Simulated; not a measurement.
Level of theory: DFT PBE, scalar-relativistic, plane waves, PAW. All cells share a 420 eV cutoff and Γ-centred k meshes spaced at most about 0.3 Å⁻¹ (about 0.25 or finer for metals, 2π included). No spin polarisation in the final relaxations.

These are static total energies at zero pressure.

Two forms of BiSb2Se were relaxed alike.

A.

```cif
data_structure
_symmetry_space_group_name_H-M 'P4/mmm'
_symmetry_Int_Tables_number 123
_cell_length_a 4.2889
_cell_length_b 4.2889
_cell_length_c 6.1629
_cell_angle_alpha 90.000
_cell_angle_beta 90.000
_cell_angle_gamma 90.000
_cell_volume 113.36
loop_
_atom_site_label
_atom_site_type_symbol
_atom_site_symmetry_multiplicity
_atom_site_Wyckoff_symbol
_atom_site_fract_x
_atom_site_fract_y
_atom_site_fract_z
_atom_site_occupancy
Sb1 Sb 2 e 0.50000 0.00000 0.50000 1
Bi1 Bi 1 a 0.00000 0.00000 0.00000 1
Se1 Se 1 c 0.50000 0.50000 0.00000 1
```

B.

```cif
data_structure
_symmetry_space_group_name_H-M 'P4/mmm'
_symmetry_Int_Tables_number 123
_cell_length_a 4.3952
_cell_length_b 4.3952
_cell_length_c 6.2396
_cell_angle_alpha 90.000
_cell_angle_beta 90.000
_cell_angle_gamma 90.000
_cell_volume 120.54
loop_
_atom_site_label
_atom_site_type_symbol
_atom_site_symmetry_multiplicity
_atom_site_Wyckoff_symbol
_atom_site_fract_x
_atom_site_fract_y
_atom_site_fract_z
_atom_site_occupancy
Sb1 Sb 1 d 0.50000 0.50000 0.50000 1
Sb2 Sb 1 a 0.00000 0.00000 0.00000 1
Bi1 Bi 1 c 0.50000 0.50000 0.00000 1
Se1 Se 1 b 0.00000 0.00000 0.50000 1
```

**Question.** Which form is favoured at zero pressure, and by what margin per atom?

**Answer.** B is lower, by 146 meV/atom. A has space group P4/mmm (No. 123), 28.3 Å³/atom and no gap on its mesh; B has space group P4/mmm (No. 123), 30.1 Å³/atom and no gap. Counting Sb or Se atoms around Bi (for each partner element, those within 1.25 times its shortest distance or 1.15 times the sum of covalent radii, where it is the nearest in units of that sum or under 1.3), A has Bi 4 and B has Bi 6. A holds Sb–Sb nets (shortest 3.03 Å); in B the shortest Sb–Sb distance is 4.40 Å. Even the lower one lies +0.05 eV/atom against the reference forms of the elements (uncorrected), so neither is stable at this level. In A, around Sb lie 4 Sb at 3.03 Å; around Bi lie 4 Se at 3.03 Å; around Se lie 4 Bi at 3.03 Å. In B, around Sb on its first site lie 4 Se at 3.11 Å and 2 Bi at 3.12 Å; Bi has 6 Sb at 3.11–3.12 Å; Se has 6 Sb at 3.11–3.12 Å; 1 more site not described. Both come from invented guesses.

No dispersion correction is applied, so the spacing and binding between layers, chains or molecules are poorly described (P4/mmm at 28.3 Å³/atom), and this can change margins and order among such cells. Spin–orbit coupling, which can matter for Bi and Sb, is left out. In P4/mmm at 28.3 Å³/atom, P4/mmm at 30.1 Å³/atom an odd number of electrons in the primitive cell allows no gap without spin; a larger cell or a magnetic state could open one. A magnetic state wasn't ruled out in cells without spin, among them P4/mmm at 28.3 Å³/atom, P4/mmm at 30.1 Å³/atom. Cells relaxed within their symmetry can be saddle points.

Run times: of two of the runs behind this (PBE cell relaxation; inputs of 4 atoms), the shorter took 4.1 min of wall time and the longer 18 min, on one thread of Intel Xeon at 2.5 GHz (Skylake/Cascade Lake). Launch command: `dft run input.yaml --threads 1 --pin off --max-ram 2560MiB --backend cpu --events-out ev --progress --plain --runs-dir out`. The hosts were shared, and the program was a development build.
